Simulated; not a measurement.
What DFT gives for Ba2YbRuO6

```yaml
crystal:
  lattice:
    - [0.00000, 4.11749, 4.11749]
    - [4.11749, 0.00000, 4.11749]
    - [4.11749, 4.11749, 0.00000]
  atoms:
    - { symbol: Yb, position: [0.50000, 0.50000, 0.50000] }
    - { symbol: Ru, position: [0.00000, 0.00000, 0.00000] }
    - { symbol: O, position: [0.76500, 0.23500, 0.23500] }
    - { symbol: O, position: [0.23500, 0.76500, 0.23500] }
    - { symbol: O, position: [0.23500, 0.76500, 0.76500] }
    - { symbol: O, position: [0.76500, 0.23500, 0.76500] }
    - { symbol: O, position: [0.23500, 0.23500, 0.76500] }
    - { symbol: O, position: [0.76500, 0.76500, 0.23500] }
    - { symbol: Ba, position: [0.25000, 0.25000, 0.25000] }
    - { symbol: Ba, position: [0.75000, 0.75000, 0.75000] }
```

The numbers come from plane-wave PAW DFT: r2SCAN, no spin polarisation, 500 eV, 5×5×5 Γ-centred k points, fermi-dirac occupations (width 0.1 eV). Nothing was relaxed.

- At the Fermi level: It is a metal, with about 9.8 states/eV a cell as the mean within 0.25 eV of the Fermi level, mostly Ru d (36 %), O p (34 %) and Yb f (25 %).
- Forces: The largest is on O3 (and as large on other atoms): 0.05 eV/Å, components (0.05, 0.00, 0.00). It makes 180° with the line to a nearest neighbour, Ru2 at 1.94 Å, pointing away from it.
- Stress: The pressure is 2.8 GPa (compression positive), so with the atoms held at these fractions the cell would first expand.
- Formation energy: -2.55 eV an atom against the elements' usual phases (free molecules for gases, crystals otherwise, with no correction for O₂ or N₂), so it is bound against them; other compounds may still compete. Relaxing would lower it.
- Contacts: Ru–O at 1.94 Å: least valence density 0.95 e/Å³ and ELF 0.26 there. Yb–O at 2.18 Å: least valence density 0.50 e/Å³ and ELF 0.12 there. Ba–O at 2.91 Å: least valence density 0.14 e/Å³ and ELF 0.07 there. These are pseudo-fields; inside the PAW spheres they differ from the all-electron ones.
- Charges: Bader charges in e: Ba +1.58, Yb +1.97, Ru +2.07, O -1.20. In the mean Ru gives up most and O takes most.

Origin: a known structure type with other elements, at an estimated volume, so it need not be a known compound. Caveats: no spin polarisation, so a magnetic state may lie lower; correlation that this level lacks may open a gap in such a compound; f levels without a U or exact exchange are poorly placed.

The run behind this (10 atoms in its input) needed 2.1 min (wall time) on one thread (processor not recorded). The command was `dft run input.yaml --threads 1 --pin off --max-ram 2560MiB --backend cpu --events-out ev --progress --plain --runs-dir out`. The program was a development build.
